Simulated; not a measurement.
# Eigenvalues along a path: CoGe (CsCl type)

```
CELL_PARAMETERS angstrom
2.92679 0.00000 0.00000
0.00000 2.92679 0.00000
0.00000 0.00000 2.92679
ATOMIC_POSITIONS crystal
Co 0.00000 0.00000 0.00000
Ge 0.50000 0.50000 0.50000
```

The cell comes from a relaxation on PAW files under the same functional, begun from a prototype that needn't be the stable phase.

All numbers are PBE results (scalar-relativistic) from the program, with a Γ-centred 15×15×15 k mesh, Fermi–Dirac smearing of 0.08 eV, spin-polarised from start moments Co1 1.7 μB. Methods: LAPW: all electrons, basis error target 1 meV/atom.

The magnetic state is the one reached from the start moments; other orders weren't searched.

Path points, in fractions of the reciprocal vectors: Γ (0.000, 0.000, 0.000), X (0.000, 0.500, 0.000), M (0.500, 0.500, 0.000), R (0.500, 0.500, 0.500). The distance column jumps between branches of the path. Levels in eV from the Fermi level, spin up; bands 11 to 23, counted from the lowest band of the run. The gap is zero, the pressure 0.11 GPa.

```
# k(1/Å) point b11 b12 b13 b14 b15 b16 b17 b18 b19 b20 b21 b22 b23
0.000 Γ -24.99 -24.99 -24.99 -13.84 -3.44 -3.44 -1.42 -1.42 -1.42 2.68 2.68 2.68 8.64
0.153 - -24.99 -24.99 -24.99 -13.75 -3.48 -3.42 -1.49 -1.49 -1.41 2.00 2.85 2.85 8.75
0.307 - -24.99 -24.99 -24.99 -13.48 -3.65 -3.38 -1.69 -1.69 -1.41 0.71 3.32 3.32 8.88
0.460 - -25.00 -25.00 -24.98 -13.04 -4.17 -3.31 -1.93 -1.93 -1.40 -0.35 4.02 4.02 8.95
0.613 - -25.01 -25.01 -24.98 -12.45 -5.14 -3.23 -2.16 -2.16 -1.39 -0.87 4.88 4.88 9.02
0.767 - -25.01 -25.01 -24.98 -11.72 -6.35 -3.16 -2.35 -2.35 -1.38 -1.00 5.84 5.84 9.09
0.920 - -25.02 -25.00 -24.98 -10.95 -7.48 -3.11 -2.46 -2.46 -1.37 -1.00 6.77 6.77 9.15
1.073 X -25.02 -24.99 -24.98 -10.53 -8.03 -3.09 -2.50 -2.50 -1.37 -0.98 7.24 7.24 9.18
1.227 - -25.02 -24.99 -24.98 -10.47 -7.93 -3.07 -2.56 -2.48 -1.40 -0.99 6.06 7.25 9.32
1.380 - -25.02 -24.99 -24.99 -10.28 -7.65 -3.00 -2.72 -2.40 -1.49 -1.00 4.37 7.28 7.41
1.533 - -25.02 -25.00 -24.97 -9.96 -7.20 -3.02 -2.92 -2.29 -1.60 -1.02 2.86 5.59 7.32
1.687 - -25.02 -25.01 -24.96 -9.56 -6.59 -3.46 -2.88 -2.17 -1.73 -1.07 1.69 4.00 7.38
1.840 - -25.02 -25.01 -24.94 -9.09 -5.88 -4.02 -2.95 -2.05 -1.84 -1.14 0.89 2.76 7.43
1.993 - -25.02 -25.02 -24.93 -8.68 -5.16 -4.54 -3.21 -1.97 -1.92 -1.21 0.45 1.98 7.47
2.147 M -25.02 -25.02 -24.92 -8.50 -4.76 -4.76 -3.44 -1.94 -1.94 -1.24 0.31 1.72 7.49
2.364 - -25.02 -25.02 -24.93 -8.89 -5.07 -4.67 -3.05 -1.97 -1.92 -1.18 0.50 2.31 7.43
2.580 - -25.02 -25.01 -24.96 -9.92 -5.05 -4.44 -2.74 -2.03 -1.84 -0.96 0.66 4.24 7.07
2.797 - -25.01 -25.01 -25.00 -11.17 -4.52 -4.12 -2.64 -2.05 -1.74 -0.54 0.76 6.19 7.05
3.014 - -25.02 -25.00 -25.00 -12.28 -3.84 -3.82 -2.50 -1.96 -1.62 0.17 0.94 5.01 9.24
3.231 - -25.00 -24.99 -24.99 -13.13 -3.61 -3.49 -2.06 -1.77 -1.52 1.13 1.39 3.87 9.01
3.448 - -24.99 -24.99 -24.99 -13.66 -3.48 -3.43 -1.58 -1.53 -1.44 2.16 2.16 3.01 8.84
3.665 Γ -24.99 -24.99 -24.99 -13.84 -3.44 -3.44 -1.42 -1.42 -1.42 2.68 2.68 2.68 8.64
3.930 - -24.99 -24.99 -24.99 -13.57 -3.46 -3.46 -1.67 -1.52 -1.52 2.30 2.32 2.32 9.74
4.196 - -25.00 -25.00 -25.00 -12.79 -3.53 -3.53 -2.23 -1.84 -1.84 1.72 1.72 1.75 11.93
4.462 - -25.02 -25.02 -25.02 -11.55 -3.71 -3.71 -2.66 -2.18 -2.18 1.26 1.33 1.33 10.51
4.727 - -25.03 -24.99 -24.99 -9.96 -4.13 -4.13 -2.56 -2.19 -2.19 0.53 1.21 1.21 7.73
4.993 - -25.05 -24.96 -24.96 -8.22 -4.66 -4.66 -1.85 -1.85 -1.64 -0.80 1.32 1.32 5.92
5.258 - -25.06 -24.93 -24.93 -6.49 -5.05 -5.05 -2.58 -1.41 -1.41 0.18 1.71 1.71 4.10
5.524 R -25.07 -24.92 -24.92 -5.19 -5.19 -5.19 -3.96 -1.21 -1.21 2.37 2.37 2.37 2.86
5.741 - -25.06 -24.93 -24.93 -6.15 -5.16 -5.06 -2.90 -1.40 -1.29 0.86 1.08 2.74 2.91
5.958 - -25.05 -24.96 -24.93 -7.40 -5.22 -4.71 -1.83 -1.65 -1.40 -0.33 -0.02 3.07 3.68
6.175 - -25.03 -24.99 -24.95 -8.49 -5.67 -4.17 -2.27 -2.02 -1.14 -0.75 0.53 3.39 4.95
6.391 - -25.03 -25.01 -24.96 -9.37 -6.50 -3.57 -2.63 -1.93 -1.74 -0.89 2.27 3.95 6.35
6.608 - -25.03 -25.00 -24.98 -10.01 -7.30 -3.01 -2.89 -2.17 -1.65 -0.96 4.15 4.85 7.58
6.825 - -25.02 -24.99 -24.99 -10.40 -7.84 -3.04 -2.63 -2.42 -1.44 -0.99 6.05 6.13 9.23
7.042 X -25.02 -24.99 -24.98 -10.53 -8.03 -3.09 -2.50 -2.50 -1.37 -0.98 7.24 7.24 9.18
8.560 R -25.07 -24.92 -24.92 -5.19 -5.19 -5.19 -3.96 -1.21 -1.21 2.37 2.37 2.37 2.86
8.713 - -25.06 -24.93 -24.92 -5.74 -5.17 -5.17 -3.31 -1.35 -1.21 1.46 1.46 2.29 2.94
8.867 - -25.06 -24.95 -24.92 -6.53 -5.12 -5.12 -2.27 -1.72 -1.21 0.49 0.49 2.11 3.20
9.020 - -25.05 -24.97 -24.92 -7.23 -5.05 -5.05 -2.21 -1.28 -1.22 -0.34 -0.34 1.95 3.72
9.173 - -25.04 -25.00 -24.92 -7.78 -4.96 -4.96 -2.70 -1.23 -1.01 -1.01 -0.51 1.84 4.58
9.327 - -25.03 -25.02 -24.92 -8.18 -4.86 -4.86 -3.10 -1.52 -1.52 -1.23 -0.02 1.77 5.74
9.480 - -25.02 -25.02 -24.92 -8.42 -4.79 -4.79 -3.35 -1.83 -1.83 -1.24 0.24 1.73 6.92
9.633 M -25.02 -25.02 -24.92 -8.50 -4.76 -4.76 -3.44 -1.94 -1.94 -1.24 0.31 1.72 7.49
```

Timing: the run behind this (2 atoms in its input) took 85 s of wall time on one thread of Arm Neoverse V1, with a peak memory of 0.68 GiB. The command was `dft run input.yaml --threads 1 --pin off --max-ram 3072MiB --backend cpu --events-out ev --progress --plain --runs-dir out`. The host was shared with other jobs. The program was a development build.
